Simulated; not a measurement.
# Migration: Li started in the widest void in zincblende ZnO, 65 atoms, charge +1

The calculation used DFT, PBEsol, PAW, plane waves.

Command:

```sh
dft run in.yaml --threads 8 --pin off --max-ram 118750MiB --runs-dir r --events-out ev --progress --plain --backend cuda --devices 0, --max-vram 170GiB
```

The input less its lattice and atoms:

```yaml
crystal:
  symmetry: { detect: false }
kpoints:
  mp_grid: { grid: [1, 1, 1], shift: [0.25, 0.25, 0.25] }
hamiltonian:
  xc: pbesol
total_charge: 1
scf:
  occupations: { method: fermi_dirac, width: 0.01 }
neb:
  images: 5
  f_tol: 0.06
  max_iterations: 90
  relax_end_points: true
```

First end, relaxed:

```
Zn O Li
1.0
     9.09731    0.00000    0.00000
     0.00000    9.09731    0.00000
     0.00000    0.00000    9.09731
Zn O Li
32 32 1
Direct
  0.00058 0.00023 0.00067
  0.00065 0.00036 0.49925
  0.00060 0.50031 0.00319
  0.00066 0.50021 0.49673
  0.50062 0.00023 0.00337
  0.50062 0.00031 0.49672
  0.50059 0.50011 0.01647
  0.50058 0.50016 0.48374
  0.24951 0.24908 0.00107
  0.25288 0.25246 0.50239
  0.25285 0.74803 0.99792
  0.24969 0.75139 0.49885
  0.74845 0.25245 0.99782
  0.75175 0.24927 0.49886
  0.75189 0.75142 0.00118
  0.74844 0.74809 0.50216
  0.24970 0.00025 0.25002
  0.24741 0.00035 0.75006
  0.24731 0.50026 0.25011
  0.23429 0.50028 0.75005
  0.75152 0.00036 0.25011
  0.75383 0.00016 0.74989
  0.75383 0.50017 0.24995
  0.76692 0.50052 0.74989
  0.00069 0.24955 0.24992
  0.00051 0.24704 0.75003
  0.00062 0.75099 0.25016
  0.00081 0.75359 0.74984
  0.50050 0.24686 0.25006
  0.50087 0.23398 0.75010
  0.50072 0.75354 0.24997
  0.50061 0.76666 0.75005
  0.12512 0.12476 0.12515
  0.12631 0.12603 0.62409
  0.12638 0.62609 0.12408
  0.12281 0.62715 0.62267
  0.62649 0.12607 0.12406
  0.62759 0.12237 0.62270
  0.62766 0.62726 0.12759
  0.62014 0.61991 0.63012
  0.37336 0.37301 0.12773
  0.38080 0.38038 0.63016
  0.37456 0.87426 0.12406
  0.37348 0.87795 0.62287
  0.87463 0.37424 0.12393
  0.87822 0.37317 0.62288
  0.87593 0.87552 0.12534
  0.87462 0.87421 0.62391
  0.37446 0.12594 0.37580
  0.37353 0.12237 0.87693
  0.37349 0.62719 0.37203
  0.38066 0.61983 0.86965
  0.87591 0.12493 0.37457
  0.87452 0.12599 0.87580
  0.87453 0.62600 0.37580
  0.87844 0.62737 0.87692
  0.12641 0.37415 0.37581
  0.12270 0.37301 0.87693
  0.12514 0.87545 0.37465
  0.12649 0.87424 0.87585
  0.62746 0.37301 0.37204
  0.62026 0.38041 0.86961
  0.62650 0.87429 0.37578
  0.62765 0.87795 0.87706
  0.50061 0.50041 0.75020
```

The last end differs by the jump below and was relaxed too.

Atom 65 (Li) jumps. The converged band:

```csv
image,path length (Å),energy (eV),x of the mover (Å),y (Å),z (Å)
0,0.00,0.000,4.554,4.552,6.825
1,0.40,0.158,4.714,4.711,6.983
2,0.81,0.535,4.923,4.920,7.192
3,1.21,0.842,5.145,5.141,7.414
4,1.62,0.941,5.364,5.361,7.633
5,1.96,0.919,5.536,5.533,7.805
6,2.31,0.896,5.684,5.681,7.952
```

Highest image (4):

```xyz
65
Lattice="9.0973 0.0000 0.0000 0.0000 9.0973 0.0000 0.0000 0.0000 9.0973" Properties=species:S:1:pos:R:3 pbc="T T T"
Zn    9.0910    9.0877    9.0865
Zn    9.0955    9.0922    4.5364
Zn    0.0117    4.5550    0.0071
Zn    0.0505    4.5678    4.5093
Zn    4.5583    0.0084    0.0071
Zn    4.5711    0.0472    4.5093
Zn    4.4296    4.4261    0.2619
Zn    4.5704    4.5671    4.5814
Zn    2.2317    2.2284    9.0833
Zn    2.2846    2.2813    4.5533
Zn    2.3220    6.8176    9.0897
Zn    2.2318    6.8112    4.5005
Zn    6.8210    2.3187    9.0897
Zn    6.8146    2.2284    4.5005
Zn    6.8479    6.8446    0.0193
Zn    6.8210    6.8177    4.5908
Zn    2.2677    9.0922    2.2669
Zn    2.2406    0.0473    6.8398
Zn    2.2406    4.5678    2.3193
Zn    2.3127    4.5671    6.8392
Zn    6.8178    9.0877    2.2624
Zn    6.8357    0.0084    6.8270
Zn    6.8357    4.5550    2.2804
Zn    7.0904    4.4263    6.6982
Zn    9.0955    2.2644    2.2669
Zn    0.0505    2.2373    6.8398
Zn    9.0910    6.8145    2.2624
Zn    0.0118    6.8324    6.8270
Zn    4.5711    2.2373    2.3193
Zn    4.5704    2.3094    6.8392
Zn    4.5583    6.8324    2.2804
Zn    4.4295    7.0871    6.6982
O     1.1144    1.1111    1.1305
O     1.1363    1.1330    5.6634
O     1.1582    5.6939    1.1221
O     1.1509    5.6829    5.7004
O     5.6972    1.1549    1.1221
O     5.6862    1.1476    5.7004
O     5.6726    5.6692    1.1049
O     5.6919    5.6886    5.8019
O     3.3097    3.3064    1.2319
O     3.4224    3.4191    5.6911
O     3.4300    7.9639    1.1386
O     3.3097    8.0571    5.5785
O     7.9672    3.4266    1.1386
O     8.0604    3.3064    5.5785
O     7.9564    7.9531    1.1279
O     7.9672    7.9639    5.6987
O     3.3947    1.1330    3.4051
O     3.4317    1.1476    7.9550
O     3.4317    5.6829    3.4196
O     3.5331    5.6886    7.9606
O     7.9590    1.1111    3.3832
O     7.9507    1.1549    7.9660
O     7.9507    5.6939    3.4270
O     7.9335    5.6693    7.9413
O     1.1363    3.3914    3.4051
O     1.1509    3.4283    7.9550
O     1.1144    7.9557    3.3832
O     1.1583    7.9474    7.9660
O     5.6862    3.4283    3.4196
O     5.6919    3.5298    7.9606
O     5.6972    7.9474    3.4270
O     5.6726    7.9302    7.9413
Li    5.3644    5.3611    7.6332
```

What are the barriers forward and back?

0.941 eV forward and 0.045 eV back, at the single k point (¼, ¼, ¼) without its symmetry partners and without charge corrections. The two differ because the ends are different sites or relaxed into different distortions; from the lower end the barrier is the larger one. The one k point singles out an axis, so the ends can be distorted along it and jumps that symmetry makes equal can differ. The highest image climbed; that it is a first-order saddle isn't proved.

Time: 22 s of wall time on one NVIDIA GB200 with 8 processor threads, on a host shared with other runs; peak host memory 2.4 GiB.
